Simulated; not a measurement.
Two free-standing sheets computed with an electronic-structure code: LaSb (honeycomb monolayer, relaxed with r2SCAN, a = 5.307 Å); SrTe (honeycomb monolayer, relaxed with r2SCAN, a = 5.434 Å). These are one-electron levels of isolated sheets against the vacuum level; interface dipoles and quasiparticle corrections are left out. Computed values alone, no measurements; non-magnetic cells, some hypothetical.

```json
{"level": "PBE", "LaSb valence top (eV)": "-4.03", "LaSb conduction bottom (eV)": "-2.62", "SrTe valence top (eV)": "-4.81", "SrTe conduction bottom (eV)": "-2.18"}
{"level": "r2SCAN", "LaSb valence top (eV)": "-4.20", "LaSb conduction bottom (eV)": "-2.41", "SrTe valence top (eV)": "-5.02", "SrTe conduction bottom (eV)": "-1.80"}
{"level": "HSE06", "LaSb valence top (eV)": "-4.51", "LaSb conduction bottom (eV)": "-2.42", "SrTe valence top (eV)": "-5.30", "SrTe conduction bottom (eV)": "-1.92"}
{"level": "HSE06+SOC", "LaSb valence top (eV)": "-4.48", "LaSb conduction bottom (eV)": "-2.50", "SrTe valence top (eV)": "-5.17", "SrTe conduction bottom (eV)": "-1.92"}
{"level": "PBE0", "LaSb valence top (eV)": "-4.87", "LaSb conduction bottom (eV)": "-2.10", "SrTe valence top (eV)": "-5.68", "SrTe conduction bottom (eV)": "-1.60"}
```

Problem. Work out the band offsets of the pair with HSE06+SOC.

Solution. Valence offset: -4.48 − (-5.17) = 0.69 eV, with LaSb on top. Conduction offset: |-2.50 − (-1.92)| = 0.58 eV, with LaSb lower.

Problem. Which type of alignment is that, and where do carriers collect?

Solution. Type I: both edges of LaSb lie inside the gap of SrTe, so electrons and holes collect in LaSb. All levels in the table give this type.

Problem. What is the lattice mismatch?

Solution. (5.434 − 5.307)/5.307 = +2.4 %, so a stack forms a moiré pattern or strains both layers.

Problem. Do the edges of SrTe straddle the water redox levels at pH 0, −4.44 and −5.67 eV?

Solution. The conduction bottom, -1.92 eV, lies 2.52 eV above H⁺/H₂, and the valence top, -5.17 eV, 0.50 eV above O₂/H₂O: no.

Only the levels marked +SOC include spin-orbit coupling.

Where an edge lies off the special points, it is a point of the mesh or the k point where a search put PBE's edge or least direct gap, reused for the other functionals, whose own edges may lie a little apart; PBE's own value is read along its path and can be a few hundredths of an eV high.

Time and hardware: 14 timed runs behind this (inputs of 2 atoms) took 4.4 s to 1.7 min of wall time each (median 13 s), on 2 threads of AMD EPYC 7R13 (Zen 3), plus one NVIDIA H100 GPU for 10 of the runs. For example: r2SCAN relaxation (2 runs), 4.4 to 7.5 s each on one NVIDIA H100 GPU, with 2 threads; PBE relaxation (2 runs), 7 to 9.3 s each on one NVIDIA H100 GPU, with 2 threads; PBE band structure (2 runs), 8.1 to 9.4 s each on 2 threads; r2SCAN single point (2 runs), 12 to 13 s each on 2 threads; HSE06 single point (2 runs), 35 to 65 s each on one NVIDIA H100 GPU, with 2 threads; PBE0 single point (2 runs), 39 to 86 s each on one NVIDIA H100 GPU, with 2 threads. This isn't a like-for-like benchmark. The hosts were shared with other jobs. The program was a development build.
